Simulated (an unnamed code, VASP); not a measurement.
## Two plane-wave programs on TiB4

```
Ti B
1.0
     3.02542    0.00000    0.00000
    -1.51271    2.62009    0.00000
     0.00000    0.00000   30.20000
Ti B
1 4
Direct
  0.00000 0.00000 0.29801
  0.33333 0.66667 0.24698
  0.66667 0.33333 0.24698
  0.33333 0.66667 0.34905
  0.66667 0.33333 0.34905
```

Change from the starting cell: species swapped into a sheet of the MB2-sandwich type.

Alike in both runs: functional PBE; k mesh 12 × 12 × 1; occupations gaussian, width 0.1 eV; no spin polarisation.

The unnamed code relaxed the structure, and its values are those at the end. VASP's run is a single point on that final structure, the one shown.

|  | VASP | unnamed code |
| --- | --- | --- |
| version | VASP 6.6.1 | unnamed code |
| potentials or method | VASP PAW PBE potentials, release 64 (Ti_sv, B) | scalar-relativistic, plane waves, PAW |
| plane-wave cutoff (eV) | 520 | 420 |
| valence electrons in the cell | 24 | 24 |

The unnamed code gave:

| Property | Result |
| --- | --- |
| gap on the k mesh at the Fermi level (eV) | none |
| rms of the force components (eV/Å) | 0.000 |

Problem. What did VASP give for the same quantities?

Solution. gap on the k mesh at the Fermi level (eV): none; rms of the force components (eV/Å): 0.004.

A gap of «none» marks a metal or a gap that the smearing closes. The functional is the same, so the differences come from potentials, cutoffs and numerics. The unnamed code warned: «xc_potential_rough_in_thin_density».

How long it took:

|  | unnamed code | VASP |
| --- | --- | --- |
| wall time | 44 s | not given |
| run on | 1 thread | 1 core |
| processor | Arm Neoverse V1 | Intel Xeon 6975P-C (Granite Rapids) |
| launch command | `dft run input.yaml --threads 1 --pin off --max-ram 2048MiB --backend cpu --events-out ev --progress --plain --runs-dir out` | `mpirun -np 1 vasp_std > vasp.out` |

Each run was timed once on a shared host, so it is rough. The unnamed code's time covers its whole relaxation, of 5 steps. The unnamed code was a development build. These times show the scale of the cost.
